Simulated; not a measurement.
# PbO: a single-point run

Aim: a sound single-point run of PbO. The structure is shown as the input types it. The cell is built on a prototype (rocksalt) and needn't be the phase found in nature.

Method: density functional or hybrid calculation with the settings of its input, plane waves.

3 further runs of the same task are left out: 3 that didn't finish.

### Step 1. The starting structure

The structure is cubic, space group Fm-3m (No. 225). Conventional cell: a = 5.213 Å, b = 5.213 Å, c = 5.213 Å, α = 90.00°, β = 90.00°, γ = 90.00°. Around Pb (site symmetry m-3m) lie 6 O at 2.61 Å. O (site symmetry m-3m) has 6 Pb at 2.61 Å as nearest neighbours.

Structure file:

```xyz
2
Lattice="0.0000 2.6065 2.6065 2.6065 0.0000 2.6065 2.6065 2.6065 0.0000" Properties=species:S:1:pos:R:3 pbc="T T T"
Pb    0.0000    0.0000    0.0000
O     2.6065    2.6065    2.6065
```

### Step 2. The run

File input.yaml:

```yaml
crystal:
  lattice:
    - [0.0, 2.6065174966, 2.6065174966]
    - [2.6065174966, 0.0, 2.6065174966]
    - [2.6065174966, 2.6065174966, 0.0]
  atoms:
    - { symbol: Pb, position: [0.0, 0.0, 0.0] }
    - { symbol: O, position: [0.5, 0.5, 0.5] }
kpoints:
  mp_grid: { grid: [6, 6, 6] }
hamiltonian:
  xc: r2scan
scf:
  occupations: { method: cold, width: 1.5 }
  n_extra_bands: 4
output:
  forces: true
  stress: true
  eigenvalues: true
```

The run is started by

```bash
$ dft run input.yaml --threads 4 --pin off --max-ram 3686MiB --backend cpu --events-out ev --progress --plain --runs-dir out
```

Q: Will this input give a usable result? If not, why, and what should change?

The run converged and reported no error. Convergence says nothing about whether the input makes sense.

In the input, scf.occupations.width is 1.5. Occupations are smeared over electronvolts, wider than many features of the bands.

Run again and compare: set scf.occupations.width to 0.2.

Timing: of two timed runs behind this (inputs of 2 atoms), the shorter needed 0.83 s of wall time and the longer 0.87 s, on 4 threads of AMD EPYC 7R13 (Zen 3). The hosts were shared, and the program was a development build.
